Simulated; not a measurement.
An input:

```yaml
crystal:
  lattice:
    - [0.0, 5.6733411315, 5.6733411315]
    - [5.6733411315, 0.0, 5.6733411315]
    - [5.6733411315, 5.6733411315, 0.0]
  atoms:
    - { symbol: Cs, position: [0.125, 0.125, 0.125] }
    - { symbol: Cs, position: [0.875, 0.875, 0.875] }
hamiltonian:
  xc: r2scan
  pseudopotentials:
    kind: paw
    paw:
      Cs: "pseudopotentials/Cs.paw"
basis:
  ecutwfc: 500
  fft_grid_basis: typed
kpoints:
  mp_grid: { grid: [8, 8, 8], shift: [0, 0, 0] }
magnetization:
  spin_polarized: false
scf:
  occupations: { method: fermi_dirac, width: 0.1 }
output:
  write_density: true
  write_potential: true
  elf: true
  volumetric_format: npy
```

Terminal output

```
Engine: dft, x86_64-unknown-linux-gnu
Pseudopotentials: kind: paw
Pseudopotential: Cs, paw, valence charge 9, recommended cutoff 500 eV (meta_gga) 
Functional definition: r2SCAN
  parameter k0 = 0.174
  parameter k1 = 0.065
  parameter a1 = 4.9479
  exchange = r2scan_x(k0 = k0, k1 = k1, a1 = a1)
  correlation = r2scan_c
Crystal: 2 atoms, lattice volume = 365.213 Å³
Basis set: ecut = 500 eV, 9305 PW (Γ), exchange–correlation on 240×240×240 points (64 copies of the dense FFT grid, shifted against one another)
Bands: 13, of which v1, the nominal top of the filled ones, is band 9 counted from 1 (8 counted from 0)
Symmetry: 48 space group operations
Space group: Fd-3m (ITA 227), of the structure as read, at distance tolerance 7.1e-5 Å
k-points: 29 of 512
Non-local potential: Cs, projectors of the file, l = 0: 3, l = 1: 2, l = 2: 2, l = 3: 2
PAW form: soft (Blöchl's): semilocal exchange-correlation on the pseudo side does not see the compensation charge
PAW frozen core: Cs, regenerated for the run's functional (the file was generated under x = pbe(κ = 0.804, μ = 0.2195149727645171), c = pbe(β = 0.06672455060314922))
PAW one-centre angular grid: Cs, 302 points (default); XC on 160 Gauss nodes
Initial density: superposition of atomic densities (neutral atoms: chi_scale 0, normalization atom), corrected by the library's trained network
Initial wavefunctions: pseudopotential atomic-orbital guess
Functional: x = r2scan, c = r2scan; τ floored in thin density (d = 2e-4 eV/Å³)
SCF iter   1: F=—  HF=-11371.290933 eV  |F-HF|=—  |Δ(HF+E_count)|=         —  Δρ=1.97e-3  dr2=4.43e-2  dr2_τ=4.40e-4  ethr=1.77e-3  ⟨swp⟩=6.4  Hψ=2490  notcnv=0
SCF iter   2: F=—  HF=-11371.292339 eV  |F-HF|=—  |Δ(HF+E_count)|=   1.41e-3  Δρ=7.18e-4  dr2=6.88e-3  dr2_τ=2.10e-4  ethr=2.46e-4  ⟨swp⟩=2.1  Hψ=986  notcnv=0
SCF iter   3: F=—  HF=-11371.294323 eV  |F-HF|=—  |Δ(HF+E_count)|=   1.98e-3  Δρ=2.73e-4  dr2=1.28e-3  dr2_τ=1.59e-5  ethr=3.82e-5  ⟨swp⟩=2.9  Hψ=711  notcnv=0
SCF iter   4: F=—  HF=-11371.295601 eV  |F-HF|=—  |Δ(HF+E_count)|=   1.28e-3  Δρ=6.26e-5  dr2=7.31e-5  dr2_τ=5.25e-7  ethr=7.08e-6  ⟨swp⟩=2.0  Hψ=630  notcnv=0
SCF iter   5: F=—  HF=-11371.295872 eV  |F-HF|=—  |Δ(HF+E_count)|=   2.70e-4  Δρ=1.31e-5  dr2=2.65e-6  dr2_τ=3.31e-8  ethr=4.06e-7  ⟨swp⟩=3.0  Hψ=672  notcnv=0
SCF iter   6: F=-11371.295882 eV  HF=-11371.295882 eV  |F-HF|=1.58e-7  |Δ(HF+E_count)|=   1.02e-5  Δρ=1.67e-6  dr2=3.06e-8  dr2_τ=7.45e-10  ethr=5.56e-10  ⟨swp⟩=6.0  Hψ=2343  notcnv=0
SCF 1 converged in 6 iterations: F = -11371.295882 eV  dr2 = 3.06e-8
SCF converged after 6 iterations
Free energy (F): -11371.295882 eV
Harris-Foulkes:  -11371.295882 eV  (|F-HF|=1.58e-7)
Internal energy: -11371.225760 eV  (E = F + TS)
E sigma→0 (E₀):  -11371.260821 eV
Entropy (-TS):   -0.070122 eV (-35.061 meV/atom)
Fermi energy:    0.801505 eV
--- Per-component energies (eV) ---
  E_band       = -229.408090
  E_kinetic    = 280.670293
  E_local      = -1026.214025  (includes V_loc(G=0)·N_el)
  E_nonlocal   = 58.654668
  E_hartree    = 376.783274
  E_xc         = -320.833686
  E_vxc        = -270.121606  (∫ρ·V_xc dr)
  E_paw        = -10186.655321  (= ΣΔE_a)
  E_vpaw       = -39.661982  (= ΣTr[D̂ρ^β])
  E_aug_tail   = -0.000000  (compensation charges beyond the density's cutoff)
  E_vtau       = 13.693959  (kinetic-family band-sum trace: ∫τ·v_τ [+ j·A + Jᵃ·Aᵃ] dr)
  E_ewald      = -553.730721
  E_core_change = 0.099758  (= ΣΔE_core)
  E_smearing   = -0.070122  (= −TS)
  E_closure    = -0.000000  (closes the sum)
  Σ components = -11371.295882   (vs F -11371.295882, Δ=0.00e0)
--- Band table (eV; the first three rows and the last of 29) ---
  k-point 0: bands = ["-24.5525", "-24.5349", "-11.0273", "-11.0273", "-11.0273", "-10.9315", "-10.9315", "-10.9315", "-0.5810", "2.2597", "2.2597", "2.2862", "2.2862"]
  k-point 1: bands = ["-24.5520", "-24.5354", "-11.0289", "-11.0289", "-11.0270", "-10.9322", "-10.9298", "-10.9298", "-0.5089", "2.1213", "2.1554", "2.1554", "2.4068"]
  k-point 2: bands = ["-24.5506", "-24.5367", "-11.0327", "-11.0327", "-11.0262", "-10.9339", "-10.9261", "-10.9261", "-0.2991", "1.6540", "2.0667", "2.0667", "2.3718"]
  k-point 28: bands = ["-24.5437", "-24.5437", "-11.0481", "-11.0481", "-10.9805", "-10.9805", "-10.9114", "-10.9114", "1.0148", "1.0148", "1.2113", "1.2113", "2.5512"]
```

Command:

```sh
dft run input.yaml --threads 1 --pin off --max-ram 3584MiB --backend cpu --events-out ev --progress --plain --runs-dir out
```

On 1 thread of Intel(R) Xeon(R) Platinum 8259CL CPU @ 2.50GHz (Skylake/Cascade Lake) (shared host) this took about 33 s of wall time and 32 s of CPU time.
